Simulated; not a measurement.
# Pressure against volume in Nb₃B₅

The structure comes from a proposed guess, relaxed at this level; another structure or a mixture of phases may lie lower.

Method: DFT PBE, scalar-relativistic, plane waves, PAW. The final run on the 8-atom cell used 420 eV, a Γ-centred 6×6×10 mesh, 0.10 eV smearing and no spin polarisation.

```cif
data_structure
_symmetry_space_group_name_H-M 'P 1'
_symmetry_Int_Tables_number 1
_cell_length_a 5.4080
_cell_length_b 5.4080
_cell_length_c 3.2152
_cell_angle_alpha 90.000
_cell_angle_beta 90.000
_cell_angle_gamma 120.000
_cell_volume 81.44
loop_
_atom_site_label
_atom_site_type_symbol
_atom_site_fract_x
_atom_site_fract_y
_atom_site_fract_z
_atom_site_occupancy
Nb1 Nb 0.67538 0.67538 0.50000 1
Nb2 Nb 0.32462 0.00000 0.50000 1
Nb3 Nb 0.00000 0.32462 0.50000 1
B1 B 0.00000 0.65515 0.00000 1
B2 B 0.33333 0.66667 0.00000 1
B3 B 0.34485 0.34485 0.00000 1
B4 B 0.66667 0.33333 0.00000 1
B5 B 0.65515 0.00000 0.00000 1
```

The cell was set to several volumes, with shape and atoms relaxed at each where symmetry leaves them free. Pressure is positive in compression, and energies count from the lowest row. No row has a gap on its mesh.

```csv
row,V (Å³/atom),P (GPa),ΔE (meV/atom)
1,8.958,43.71,150.1
2,9.263,?,?
3,9.569,18.57,33.7
4,9.874,8.58,8.0
5,10.179,-0.02,0.0
6,10.485,-7.37,7.2
7,10.790,-13.68,27.4
8,11.197,-20.71,71.4
```

**Question.** Find B = −V·ΔP/ΔV from rows 4 and 6 and from rows 1 and 3, and from the two its slope B′ and its value B0 at zero pressure.

**Answer.** Rows 4 and 6 give −(9.874 + 10.485)/2 × (-7.37 − (8.58))/(10.485 − 9.874) = 265.7 GPa at a mean pressure of 0.60 GPa. Rows 1 and 3 give −(8.958 + 9.569)/2 × (18.57 − (43.71))/(9.569 − 8.958) = 381.2 GPa at a mean pressure of 31.14 GPa. So B′ = (381.2 − 265.7)/(31.14 − (0.60)) = 3.78 and B0 = 265.7 − 3.78 × (0.60) = 263.4 GPa. A third-order Birch–Murnaghan fit to all the energies gives B0 = 264.4 GPa and B′ = 4.0.

**Question.** Estimate the pressure and energy of row 2.

**Answer.** From row 5, V0 = 10.179 × (1 + (-0.02)/263.4) = 10.178 Å³/atom. Murnaghan's form P = (B0/B′)·[(V0/V)^B′ − 1] gives (263.4/3.78) × [(10.178/9.263)^3.78 − 1] = 29.80 GPa; the computed pressure is 30.19 GPa, so the estimate is off by -0.39 GPa. The work of compression from row 3, with the mean of the two pressures, gives ΔE = 33.7 + (29.80 + 18.57)/2 × (9.569 − 9.263)/160.2 × 1000 = 79.9 meV/atom (1 eV/Å³ = 160.2 GPa); the computed value is 80.0 meV/atom.

All volumes keep the k mesh of the relaxed cell. A later test with randomly moved atoms came back to the same energy, though modes that don't fit the test's cell weren't probed.

Wall-clock times with 8 atoms in the input, where recorded: PBE cell relaxation (2 runs), 16 to 50 s each; PBE fixed-volume relaxation (7 runs), 34 to 56 s each. They ran on one thread of Intel Xeon Platinum 8175M (Skylake/Cascade Lake). Launch command: `dft run input.yaml --threads 1 --pin off --max-ram 2560MiB --backend cpu --events-out ev --progress --plain --runs-dir out`. Each time covers all that its run computed. The hosts were shared, so the times are rough. The program was a development build.
